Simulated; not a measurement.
## All-electron DFT: Tl

Cell: elemental Tl built from the ReO3 structure and then distorted.

PBE, full-potential LAPW, scalar-relativistic, point nuclei. Brillouin zone: 2×2×2 (half-step shift), Fermi–Dirac smearing of 0.15 eV; a denser mesh would shift the values. For a metal, stress, forces and moments on so few k-points can be far from the converged ones. The run is spin-unpolarised. Labels count atoms in the order given.

Extended XYZ with forces in eV/Å (energy in eV, pressure in GPa):

```xyz
4
Lattice="6.3967 -0.1175 -0.0961 -0.1175 5.6975 0.0012 -0.0961 0.0012 6.0990" Properties=species:S:1:pos:R:3:forces:R:3 pbc="T T T" free_energy=-2203671.8378 pressure=4.40
Tl    4.2201    4.3763    0.6355   -0.0811    0.2810   -4.5033
Tl    7.3767    4.2756   -0.0502    0.1262   -0.0048   -0.2905
Tl    4.3171    7.1873   -0.1121    0.0853    0.1801   -0.6287
Tl    4.1846    4.2185    3.0303   -0.1304   -0.4562    5.4225
```

Stress tensor (GPa, compression positive):
```
 1.75 -0.14 -0.29
-0.14  0.33 -0.66
-0.29 -0.66 11.13
```

The same functional by all-electron full-potential LAPW, scalar-relativistic valence, Dirac core shells, point nucleus gives 4.42 GPa and force components within 0.012 eV/Å of those above. Absolute energies of the two aren't comparable.
